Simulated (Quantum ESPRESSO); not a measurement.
Here is a Quantum ESPRESSO 7.5 calculation.

pw.in

```
&CONTROL
  calculation = 'scf'
  prefix = 'pwscf'
  outdir = './tmp'
  pseudo_dir = './pseudo'
  tprnfor = .true.
  tstress = .true.
  disk_io = 'nowf'
/
&SYSTEM
  ibrav = 0
  nat = 6
  ntyp = 2
  ecutwfc = 55
  ecutrho = 440
  nbnd = 55
  input_dft = 'vdw-df-ob86'
  occupations = 'smearing'
  smearing = 'mv'
  degauss = 0.0110248
  nspin = 2
  starting_magnetization(1) = 0.0556
  starting_magnetization(2) = 0
/
&ELECTRONS
  conv_thr = 1.2d-09
  electron_maxstep = 120
  mixing_beta = 0.3
/
ATOMIC_SPECIES
Ni    58.6934 ni_pbe_v1.4.uspp.F.UPF
C     12.0110 C.pbe-n-kjpaw_psl.1.0.0.UPF
CELL_PARAMETERS angstrom
   2.4920000000    0.0000000000    0.0000000000
  -1.2460000000    2.1581353062    0.0000000000
   0.0000000000    0.0000000000   21.2220000000
ATOMIC_POSITIONS crystal
Ni     0.0000000000    0.0000000000    0.3062859297
Ni     0.3333333333    0.6666666667    0.4021298652
Ni     0.6666666667    0.3333333333    0.4979738008
Ni     0.0000000000    0.0000000000    0.5938177363
C      0.0000000000    0.0000000000    0.6937140703
C      0.3333333333    0.6666666667    0.6937140703
K_POINTS automatic
10 10 1 0 0 0
```

Potentials or basis: SSSP 1.3 efficiency PBE.

Run with:

```sh
$ OMP_NUM_THREADS=1 pw.x -in pw.in > pw.out
```

Task: Predict the site moments.

Result: Ni +0.76, +0.77, +0.73, +0.58; C -0.01, +0.02 μB.

Task: Estimate the band gap on the k mesh.

Result: None (metal or under the smearing width).

Task: What does it give for the absolute moment?

Result: 3.12 μB per cell.

Task: Predict the net moment.

Result: 2.72 μB per cell.

Stress tensor (GPa, compression positive):
```
-3.05  0.00  0.00
 0.00 -3.05  0.00
 0.00  0.00 -2.88
```

Caveat: the potentials were made for another functional, which shifts forces and pressure.

Timing: the optB86b-vdW single point behind this (6 atoms in its input) took 8.9 min of wall time on one thread of Intel Xeon 6975P-C (Granite Rapids). The host was shared with other jobs, which can slow a run.
